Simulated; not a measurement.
A plane-wave DFT run (scalar-relativistic PAW potentials unless the input names others): input and command.

```yaml
crystal:
  lattice:
    - [0.0, 3.1194901902, 3.1194901902]
    - [3.1194901902, 0.0, 3.1194901902]
    - [3.1194901902, 3.1194901902, 0.0]
  atoms:
    - { symbol: Ag, position: [0.0, 0.0, 0.0] }
    - { symbol: Os, position: [0.5, 0.5, 0.5] }
    - { symbol: Os, position: [0.25, 0.25, 0.25] }
    - { symbol: Os, position: [0.75, 0.75, 0.75] }
basis:
  ecutwfc: "25.7 Ry"
kpoints:
  mp_grid: { grid: [7, 7, 7] }
hamiltonian:
  xc: pbe
scf:
  occupations: { method: gaussian, width: 0.1 }
output:
  forces: true
  eigenvalues: true
  stress: true
```

```bash
dft run input.yaml --threads 1 --pin off --max-ram 2560MiB --backend cpu --events-out ev --progress --plain --runs-dir out
```

Abridged log:
```
Warning: basis.ecutwfc = 349.66631326 eV is below the records' recommended 420 eV, and the density's cutoff is lower with it unless basis.ecutrho_ratio is high enough to keep the records' density cutoff: compare with a run at a higher cutoff
Pseudopotentials: kind: paw
Pseudopotential: Ag, paw, valence charge 19, recommended cutoff 420 eV (normal)
Pseudopotential: Os, paw, valence charge 16, recommended cutoff 420 eV (normal)
Functional definition: PBE
Crystal: 4 atoms, lattice volume = 60.713 Å³
Basis set: ecut = 349.66631326 eV, 893 PW (Γ), exchange–correlation on 54×54×54 points (8 copies of the dense FFT grid, shifted against one another)
Bands: 41, of which v1, the nominal top of the filled ones, is band 34 counted from 1 (33 counted from 0)
Symmetry: 48 space group operations
Space group: Fm-3m (ITA 225), of the structure as read, at distance tolerance 3.9e-5 Å
k-points: 20 of 343
Initial density: superposition of atomic densities (neutral atoms: chi_scale 0, normalization atom), corrected by the library's trained network
Initial wavefunctions: pseudopotential atomic-orbital guess
Functional: x = pbe(κ = 0.804, μ = 0.21951497), c = pbe(β = 0.06672455)
SCF iter   1: F=—  HF=-41740.263685 eV  |F-HF|=—  |Δ(HF+E_count)|=         —  Δρ=1.38e-2  dr2=1.63e-1  ethr=1.77e-3  ⟨swp⟩=5.2  Hψ=2567  notcnv=0
SCF iter   2: F=—  HF=-41740.254812 eV  |F-HF|=—  |Δ(HF+E_count)|=   8.87e-3  Δρ=6.82e-3  dr2=4.20e-2  ethr=2.43e-4  ⟨swp⟩=1.0  Hψ=980  notcnv=0
SCF iter   3: F=—  HF=-41740.251862 eV  |F-HF|=—  |Δ(HF+E_count)|=   2.95e-3  Δρ=5.81e-4  dr2=2.22e-4  ethr=6.27e-5  ⟨swp⟩=1.1  Hψ=790  notcnv=0
SCF iter   4: F=—  HF=-41740.251905 eV  |F-HF|=—  |Δ(HF+E_count)|=   4.32e-5  Δρ=2.05e-4  dr2=1.44e-5  ethr=3.32e-7  ⟨swp⟩=2.0  Hψ=971  notcnv=0
SCF iter   5: F=—  HF=-41740.251890 eV  |F-HF|=—  |Δ(HF+E_count)|=   1.52e-5  Δρ=4.01e-5  dr2=2.07e-6  ethr=2.15e-8  ⟨swp⟩=2.6  Hψ=1416  notcnv=0
SCF iter   6: F=-41740.251890 eV  HF=-41740.251890 eV  |F-HF|=5.21e-8  |Δ(HF+E_count)|=   1.39e-7  Δρ=1.15e-5  dr2=7.49e-8  ethr=1.49e-10  ⟨swp⟩=6.4  Hψ=3045  notcnv=0
SCF 1 converged in 6 iterations: F = -41740.251890 eV  dr2 = 7.49e-8
SCF converged after 6 iterations
Free energy (F): -41740.251890 eV
Harris-Foulkes:  -41740.251890 eV  (|F-HF|=5.21e-8)
Internal energy: -41740.215894 eV  (E = F + TS)
E sigma→0 (E₀):  -41740.233892 eV
Entropy (-TS):   -0.035996 eV (-8.999 meV/atom)
Fermi energy:    22.763850 eV
--- Forces (eV/Å), atoms counted from 1 ---
  atom   1  Ag     0.00000000     0.00000000     0.00000000
  atom   2  Os     0.00000000     0.00000000     0.00000000
  atom   3  Os     0.00000000     0.00000000     0.00000000
  atom   4  Os     0.00000000     0.00000000     0.00000000
--- Stress (GPa, compression-positive) ---
        0.031401       0.000000       0.000000
        0.000000       0.031401       0.000000
        0.000000       0.000000       0.031401
  P = ⅓ Tr σ = 0.0314 GPa (0.314 kbar)
```

Apart from outputs, empty bands and the relaxation, which only the reference makes, the input differs from a reference run on usual settings in kpoints.mp_grid.grid: [14, 14, 14] → [7, 7, 7]; basis.ecutwfc: 420 → "25.7 Ry". The reference, at the same geometry, ended its own course with pressure 0.00 GPa, largest force 0.000 eV/Å, no gap on the mesh. This run converged in 6 SCF iterations with an energy at zero smearing 10.91 meV/atom above the reference's, pressure 0.03 GPa, largest force 0.000 eV/Å, no gap on the mesh. Its k mesh and cutoff are looser than usual, and the result moved.

The run took 2.1 s on 1 thread of Arm Neoverse V1, with other jobs on the host, peak memory 0.31 GiB.